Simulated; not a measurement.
A plane-wave DFT run (scalar-relativistic PAW potentials unless the input names others): input and command.

```yaml
crystal:
  lattice:
    - [2.6519703588, 0.0, 0.0]
    - [0.0, 2.6519703588, 0.0]
    - [0.0, 0.0, 2.6519703588]
  atoms:
    - { symbol: Ti, position: [0.0, 0.0, 0.0] }
    - { symbol: H, position: [0.5, 0.5, 0.5] }
basis:
  ecutwfc: 500
kpoints:
  mp_grid: { grid: [20, 20, 20] }
hamiltonian:
  xc: r2scan
scf:
  occupations: { method: gaussian, width: 0.1 }
  NELM: 400
  max_iter: 80
output:
  forces: true
  eigenvalues: true
  stress: true
```

```bash
dft run input.yaml --threads 1 --pin off --max-ram 2560MiB --backend cpu --events-out ev --progress --plain --runs-dir out
```

**Question.** What is wrong with this input?

**Answer.** The program refuses it, because of a keyword of another program (scf.NELM: not typed → 400). Without that key it is accepted.

Abridged log:
```
Error: YAML parse error: error: line 17 column 3: unknown field `NELM`, expected one of max_iter, algorithm, n_extra_bands, self_checks, convergence, lower_state_search, omitted_lower_state_checks, lower_solution_reach, mixing, occupations, eigensolver, initial_density, exx
  --> <input>:17:3
   |
15 | scf:
16 |   occupations: { method: gaussian, width: 0.1 }
17 |   NELM: 400
   |   ^ unknown field `NELM`, expected one of max_iter, algorithm, n_extra_bands, self_checks, convergence, lower_state_search, omitted_lower_state_checks, lower_solution_reach, mixing, occupations, eigensolver, initial_density, exx
18 |   max_iter: 80
19 | output:
   |
```